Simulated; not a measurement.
# ThSi$_{2}$ under several functionals and dispersion corrections (calculated)

Starting cell:

```xyz
6
Lattice="-2.0595 2.0595 7.1977 2.0595 -2.0595 7.1977 2.0595 2.0595 -7.1977" Properties=species:S:1:pos:R:3 pbc="T T T"
Th    0.0000    0.0000    0.0000
Th    0.0000    2.0595    3.5988
Si    0.0000    0.0000    6.0001
Si    2.0595    0.0000    2.4013
Si    2.0595    0.0000    4.7964
Si    0.0000    0.0000    8.3952
```

Plane waves and PAW, scalar-relativistic (no spin–orbit coupling), 8×8×8 k-mesh. No spin polarisation. In the setting of the table the starting cell (space group I4_1/amd) has 7.765 × 7.765 × 7.765 Å, angles 149.2 / 149.2 / 44.1°. Each functional was followed to zero pressure with shape and atoms relaxed, then fitted over four more volumes from -2 to +6 % of it. The measured volume is 20.35 Å³/atom.

Problem. What cell, stiffness and gap does each give?

Solution. 
```
   functional  V0 (Å³/atom)  against the measured volume (%)                                                   cell  B0 (GPa)  B′ from the pressures               gap on the mesh  cutoff (eV)
BLYP + D3(BJ)         20.03                             -1.6  7.645 × 7.645 × 7.645 Å, angles 148.7 / 148.7 / 44.8°       111                    5.2  zero (metallic on this mesh)          420
 PBE + D3(BJ)         19.88                             -2.3  7.697 × 7.697 × 7.697 Å, angles 149.2 / 149.2 / 44.1°       115                    4.3  zero (metallic on this mesh)          420
```

Pairwise dispersion terms leave out the screening by a metal's electrons, and so tend to pull metals in too far. Nearest to the measured volume is BLYP + D3(BJ) (-1.6 %); the calculation has no thermal expansion or zero-point motion. Of 3 runs of this kind 1 is left out: 1 is in doubt (a loose fit, a gap or moment that comes and goes along the fit, no cell at zero pressure, a state that may not be the lowest or a known fault).

Caveats: pairwise dispersion coefficients are little tested past Rn.

Points behind the fit for PBE + D3(BJ):

| V (Å³/atom) | E − Emin (meV/atom) | P (GPa) |
| --- | --- | --- |
| 19.479 | 2.98 | 2.42 |
| 19.877 | 0.00 | 0.00 |
| 20.275 | 2.73 | -2.18 |
| 20.672 | 10.61 | -4.15 |
| 21.070 | 23.10 | -5.91 |

Time and hardware: 12 of the runs behind this (inputs of 6 atoms) needed 3.9 to 8.3 s of wall time each (median 5.7 s), on 8 threads of Arm Neoverse V1. Launch command: `dft run input.yaml --threads 8 --pin off --max-ram 12288MiB --backend cpu --events-out ev --progress --plain --runs-dir out`. The hosts were shared, and the program was a development build.
